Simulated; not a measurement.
Theory: DFT PBE, scalar-relativistic, plane waves, PAW. Settings: cutoff 420 eV, Γ-centred meshes spaced at most about 0.3 Å⁻¹, and about 0.25 Å⁻¹ or finer for metals (2π included), Gaussian smearing. No spin polarisation in the final relaxations.

These are static total energies at zero pressure.

Compare these two cells of CuSn5, each relaxed at this level.

A.

Space group P-6m2 (No. 187). a = 3.470 Å, b = 3.470 Å, c = 14.588 Å, α = 90.00°, β = 90.00°, γ = 120.00°
```
atom  site  symmetry       x       y       z
  Cu    1e      -6m2  0.6667  0.3333  0.0000
  Sn    2h       3m.  0.3333  0.6667  0.8707
  Sn    1d      -6m2  0.3333  0.6667  0.5000
  Sn    2i       3m.  0.6667  0.3333  0.3151
```

B.

Space group P-3m1 (No. 164). a = 3.499 Å, b = 3.499 Å, c = 14.373 Å, α = 90.00°, β = 90.00°, γ = 120.00°
| atom | site | symmetry | x | y | z |
| --- | --- | --- | --- | --- | --- |
| Cu | 1b | -3m. | 0.0000 | 0.0000 | 0.5000 |
| Sn | 2d | 3m. | 0.6667 | 0.3333 | 0.6279 |
| Sn | 2d | 3m. | 0.6667 | 0.3333 | 0.1879 |
| Sn | 1a | -3m. | 0.0000 | 0.0000 | 0.0000 |

Problem. Which would you expect to be lower, and how large is the difference?

Solution. B is lower, by 15 meV/atom. A has Cu and Sn ordered on hcp sites, space group P-6m2 (No. 187), 25.4 Å³/atom and no gap on its mesh; B has space group P-3m1 (No. 164), 25.4 Å³/atom and no gap. Even the lower one lies +0.10 eV/atom against the reference forms of the elements (uncorrected), so neither is stable at this level. In A, around Cu lie 6 Sn at 2.75 Å and 6 Cu at 3.47 Å; around Sn on a site of symmetry 3m lie 3 Cu at 2.75 Å and 9 Sn at 3.37–3.47 Å; around Sn on a site of symmetry -6m2 lie 12 Sn at 3.36–3.47 Å; 1 more site not described. In B, around Cu lie 6 Sn at 2.73 Å; Sn on a site of symmetry 3m has 3 Cu at 2.73 Å and 9 Sn at 3.33–3.50 Å; Sn on a second site of symmetry 3m is surrounded by 12 Sn at 3.33–3.50 Å; 1 more site not described. Both come from invented guesses.

Cells relaxed within their symmetry can be saddle points.

The preference for B is a matter of stacking rather than density, since both cells have the same volume per atom. A follows hexagonal stacking, which puts Cu in a trigonal prism of Sn; B follows cubic stacking, which makes that environment octahedral. Staggering the Sn triangles on either side of Cu probably eases Sn–Sn repulsion across the thin Cu layer and allows the slightly shorter Cu–Sn contacts. The Sn layers are restacked too, however, so the 15 meV/atom cannot be assigned to Cu coordination alone.

The larger cost, common to both cells, probably comes from forcing a tin-rich alloy into close packing. Elemental tin favours more open structures with fewer, shorter s–p bonds, while the small Cu atoms here sit in planes whose spacing is stretched by Sn. The positive energy fits the known Cu–Sn system, where the intermetallics are much richer in copper and excess tin separates out. It counts against these two arrangements, but does not rule out a more open structure at this composition.

Of two of the runs behind this (PBE cell relaxation; inputs of 6 atoms), the shorter took 5.1 min of wall time and the longer 13 min, on one thread of Arm Neoverse V2. Launch command: `dft run input.yaml --threads 1 --pin off --max-ram 2560MiB --backend cpu --events-out ev --progress --plain --runs-dir out`. The hosts were shared, so the times are rough. The program was a development build.
